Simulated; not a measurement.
**Calculated electric field gradients for Hf3N4**

The cell is a Materials Project structure (computed, not necessarily an observed phase), its atoms then relaxed with PBE in this cell.

```cif
data_Hf3N4
_symmetry_space_group_name_H-M 'Fd-3m:1'
_symmetry_Int_Tables_number 227
_cell_length_a 9.0170
_cell_length_b 9.0170
_cell_length_c 9.0170
_cell_angle_alpha 90.000
_cell_angle_beta 90.000
_cell_angle_gamma 90.000
loop_
_atom_site_label
_atom_site_type_symbol
_atom_site_symmetry_multiplicity
_atom_site_Wyckoff_symbol
_atom_site_fract_x
_atom_site_fract_y
_atom_site_fract_z
Hf1 Hf 16 d 0.3750 0.3750 0.6250
Hf3 Hf 8 a 0.7500 0.7500 0.2500
N N 32 e 0.6326 0.6326 0.8674
```

One atom of each set is listed; the run and its k-mesh use a cell of 14 atoms with edges of 6.38, 6.38, 6.38 Å.

All values are calculated (DFT, r2SCAN, plane waves and PAW, scalar-relativistic, 500 eV cutoff, Γ-centred 6×6×6 k-points, Fermi–Dirac smearing 0.02 eV), not measured.

V_zz is the principal component of the electric field gradient with the largest magnitude, η = (V_xx − V_yy)/V_zz and C_Q = eQV_zz/h.

177Hf: I = 7/2, Q = 3365 mb; N-14: I = 1, Q = 20.44 mb. Quadrupole moments are those of Pyykkö's year-2017 table.

```tsv
site	atoms	first shell	V_zz (10²¹ V/m²)	η	C_Q (MHz)
Hf1	4	6 N at 2.19 Å	-7.03	0.00	-572
Hf3	2	4 N at 2.07 Å	0.00	–	0
N	8	4 Hf at 2.07–2.19 Å	-0.12	0.00	-0.059
```

An axis of threefold or higher order runs through Hf1 and N, so V_zz lies along it and η is zero. Hf3 sits on a cubic site, where every gradient vanishes.

Without spin–orbit coupling the gradients at and beside Hf can be off by some per cent, at some sites by more.

Run time: the run behind this (14 atoms in its input) took 31 s (wall time) on one thread of Intel Xeon 6975P-C (Granite Rapids), with a peak memory of 1.1 GiB. Launch command: `dft run input.yaml --threads 1 --pin off --max-ram 2560MiB --backend cpu --events-out ev --progress --plain --runs-dir out`. The host was shared with other jobs. The program was a development build.
